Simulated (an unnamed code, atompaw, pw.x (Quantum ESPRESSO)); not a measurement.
# From atom to crystal: PAW (atompaw) potential for zinc

```
Element                 : Zn
Generator               : atompaw 4.2.0.5
Type                    : PAW
Functional              : PBE
Relativity              : scalar-relativistic
Frozen core             : [Ar]
Valence charge          : 12
Reference configuration : 3d10 4s2 4p0
Partial waves           : 4s (bound): rc 2.95 bohr; 4s channel at 0.05 Ry: rc 2.95 bohr; 4p (bound, empty): rc 2.95 bohr; 4p channel at 0.5 Ry: rc 2.95 bohr; 3d (bound): rc 1.50 bohr; 3d channel at -0.4 Ry: rc 1.50 bohr
Local potential         : bessel scheme, radius 2.65 bohr
Core correction         : smooth core density matched at 2.00 bohr
Augmentation charge     : besselshape compensation charge, radius 2.50 bohr; PAW radius 2.95 bohr; waves and projectors: custom rrkj gramschmidtortho
```

Crystal test: bcc Zn in pw.x 7.5, no spin, 15³ k-points, Fermi–Dirac smearing 0.01 Ry, cutoffs 100/900 Ry. The reference is all-electron LAPW (unnamed code) with the same functional, mesh and smearing; V0 and B0 come from Birch–Murnaghan fits to the pressures at five volumes. Errors are pseudo minus all-electron; Δ is the rms difference of the E(V) curves that follow from these fits, minima aligned, over ±6 % about the mean V0. Mesh and smearing are coarse, so the numbers serve the comparison and aren't converged zero-temperature values; the lattice is a test structure that the element need not adopt.

```json
{"V (Å³/atom)": "14.468", "P all-electron (GPa)": "4.67", "P pseudo (GPa)": "5.96"}
{"V (Å³/atom)": "14.848", "P all-electron (GPa)": "2.51", "P pseudo (GPa)": "3.64"}
{"V (Å³/atom)": "15.229", "P all-electron (GPa)": "0.67", "P pseudo (GPa)": "1.66"}
{"V (Å³/atom)": "15.610", "P all-electron (GPa)": "-0.89", "P pseudo (GPa)": "-0.03"}
{"V (Å³/atom)": "15.990", "P all-electron (GPa)": "-2.22", "P pseudo (GPa)": "-1.47"}
```

All-electron: a0 = 3.134 Å (V0 = 15.39 Å³/atom), B0 = 64.0 GPa.

Pseudopotential: mean pressure error (GPa): +1.00; a0 (Å): 3.148; a0 error (%): +0.47; B0 error (%): -0.1; Δ (meV/atom): 3.1. The largest radius (2.95 bohr) exceeds half the bond length (2.56 bohr), so the spheres overlap, which is one possible source of error among others. This is a poor potential for the solid.

At the middle volume, how do free energy and pressure move when the wave cutoff is lowered (ecutrho held at 900 Ry)?

| cutoff (Ry) | shift of F (meV/atom) | shift of P (GPa) |
| --- | --- | --- |
| 45 | +191.9 | -14.05 |
| 60 | +81.2 | -1.81 |
| 80 | +3.5 | -0.20 |

Input at the middle volume:

```
&control
  calculation='scf', prefix='x', pseudo_dir='./', outdir='./tmp', tstress=.true., disk_io='low'
/
&system
  ibrav=0, nat=1, ntyp=1, ecutwfc=100, ecutrho=900, nbnd=14,
  occupations='smearing', smearing='fd', degauss=0.01
/
&electrons
  conv_thr=1e-09, mixing_beta=0.4, electron_maxstep=70
/
ATOMIC_SPECIES
Zn 1.0 Zn.UPF
CELL_PARAMETERS angstrom
  -1.56148254 1.56148254 1.56148254
  1.56148254 -1.56148254 1.56148254
  1.56148254 1.56148254 -1.56148254
ATOMIC_POSITIONS crystal
Zn 0.0000 0.0000 0.0000
K_POINTS automatic
15 15 15 0 0 0
```

```bash
pw.x < Zn.scf.in > Zn.scf.out
```

Lines of the output:

```
Message from routine setup:
     using ibrav=0 with symmetry is DISCOURAGED, use correct ibrav instead
     lattice parameter (alat)  =       5.1109  a.u.
     unit-cell volume          =     102.7704 (a.u.)^3
     number of electrons       =        12.00
     number of Kohn-Sham states=           14
     kinetic-energy cutoff     =     100.0000  Ry
     charge density cutoff     =     900.0000  Ry
     scf convergence threshold =      1.0E-09
     Exchange-correlation= SLA PW PBX PBC
     number of k points=   120  Fermi-Dirac smearing, width (Ry)=  0.0100
     iteration #  1     ecut=   100.00 Ry     beta= 0.40
     total energy              =    -243.82310217 Ry
     estimated scf accuracy    <       0.02427981 Ry
     iteration #  2     ecut=   100.00 Ry     beta= 0.40
     total energy              =    -243.82826853 Ry
     estimated scf accuracy    <       0.00099309 Ry
     iteration #  3     ecut=   100.00 Ry     beta= 0.40
     total energy              =    -243.82820095 Ry
     estimated scf accuracy    <       0.00072259 Ry
     iteration #  4     ecut=   100.00 Ry     beta= 0.40
     total energy              =    -243.82824885 Ry
     estimated scf accuracy    <       0.00000027 Ry
     iteration #  5     ecut=   100.00 Ry     beta= 0.40
     total energy              =    -243.82824902 Ry
     estimated scf accuracy    <       0.00000022 Ry
     iteration #  6     ecut=   100.00 Ry     beta= 0.40
     the Fermi energy is    14.6604 ev
!    total energy              =    -243.82824921 Ry
     estimated scf accuracy    <          2.5E-10 Ry
     smearing contrib. (-TS)   =      -0.00140577 Ry
     convergence has been achieved in   6 iterations
          total   stress  (Ry/bohr**3)                   (kbar)     P=       16.56
```

The 8 pw.x runs together took about 2.9 min on one core of a shared server CPU.
